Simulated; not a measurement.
# Polymorphs of LiBeF3

All numbers below come from DFT PBE, scalar-relativistic, plane waves, PAW. Settings: cutoff 420 eV, Γ-centred meshes spaced at most about 0.3 Å⁻¹ (2π included), Gaussian smearing. No spin polarisation.

The zero of energy is the elements' standard structures at the same level (F₂ as a molecule); no fitted shifts are applied.

These are static total energies at zero pressure. Only the structures computed here compete, so a lower one can exist. Kohn–Sham gaps at this level usually fall short of measured ones.

Invented guesses were relaxed alike, and ends that match in structure were merged. ΔE counts from the first row. Coordination counts F atoms around Be and Li (those within 1.25 times the shortest such distance or 1.15 times the sum of covalent radii; a plus sign parts nearer from farther groups; the shortest distance is added where it is long for a bond; a slash parts the counts of unlike sites). The ends were matched against large subsets of the Crystallography Open Database and the Materials Project, so a missing match doesn't prove that a structure is unreported.

```tsv
#	reached from	type and space group	atoms	Å³/atom	coordination	ΔE (meV/atom)	gap on mesh (eV)	in databases	checks
1	a relaxed cell, shaken at random and relaxed again	Amm2 (No. 38)	5	11.8	Li 5, Be 4	0	7.53	no match	no imaginary mode at Γ (other wave vectors untested)
2	a relaxed cell, shaken at random and relaxed again	Cm (No. 8)	10	11.1	Li 3+1/2+3, Be 4	42	7.23	no match	-
3	RbCuF3 type (Pm-3m)	cubic perovskite, Pm-3m (No. 221)	5	8.6	Li 12 from 2.5 Å, Be 6	295	7.52	no match	-
4	CdNi3N type (Pm-3m)	cubic perovskite, Pm-3m (No. 221)	5	8.9	Li 6, Be 12 from 2.5 Å	1375	1.60	-	-
```

The lowest: Space group Amm2 (No. 38), orthorhombic, a = 2.768 Å, b = 5.228 Å, c = 8.165 Å. Li has 5 F at 1.94–2.05 Å; Be has 2 F at 1.52 Å and 2 F at 1.65 Å; around F on a site of symmetry mm2 lie 2 Be at 1.65 Å and 1 Li at 2.05 Å; around F on a site of symmetry m lie 1 Be at 1.52 Å and 2 Li at 1.94 Å. Its energy over the elements is −3.130 eV/atom. Whether it is stable depends on the other phases of the system, which aren't compared here. An observed structure of this formula, if there is one, may be missing.

Space group Amm2 (No. 38). a = 2.768 Å, b = 5.228 Å, c = 8.165 Å, α = 90.00°, β = 90.00°, γ = 90.00°
```csv
atom,site,symmetry,x,y,z
Li,2b,mm2,0.5000,0.5000,0.1939
Be,2a,mm2,0.0000,0.5000,0.5548
F,2b,mm2,0.5000,0.5000,0.4446
F,4d,m..,0.0000,0.7521,0.1531
```

The second: Space group Cm (No. 8), monoclinic, a = 16.731 Å, b = 2.818 Å, c = 4.698 Å, β = 93.8°. Li on its first site has 2 F at 1.86 Å and 3 F at 2.09–2.11 Å; around Li on its second site lie 3 F at 1.83–1.84 Å and 1 F at 2.12 Å; around Be on its first site lie 4 F at 1.56–1.62 Å; around F on its first site lie 1 Be at 1.56 Å and 2 Li at 1.86 Å; 6 more sites not described. Counting F atoms around Be and Li, the first has Li 5, Be 4 and the second has Li 3+1/2+3, Be 4. Shaken at random and relaxed again, row 3 falls into row 1, 295 meV/atom lower, so it is a saddle point or a shallow minimum. Shaken at random and relaxed again, row 4 falls into row 2, 1.33 eV/atom lower, so it is a saddle point or a shallow minimum. Cells without such a test can be saddle points.

```xyz
10
Lattice="8.3656 -1.4089 0.0000 8.3656 1.4089 0.0000 -0.3093 0.0000 4.6883" Properties=species:S:1:pos:R:3 pbc="T T T"
Li   10.7830    0.0000    1.9176
Li    5.7694    0.0000    2.2130
Be   -0.1147    0.0000    2.8193
Be    3.7017    0.0000    4.4355
F     1.2006    0.0000    1.9734
F    15.2916    0.0000    2.0049
F    11.3327    0.0000    3.9347
F     5.0864    0.0000    3.9186
F     8.2738    0.0000    3.6152
F     3.8574    0.0000    1.2976
```

Some types were kept out of the candidates beforehand, so the set may lack a known form.
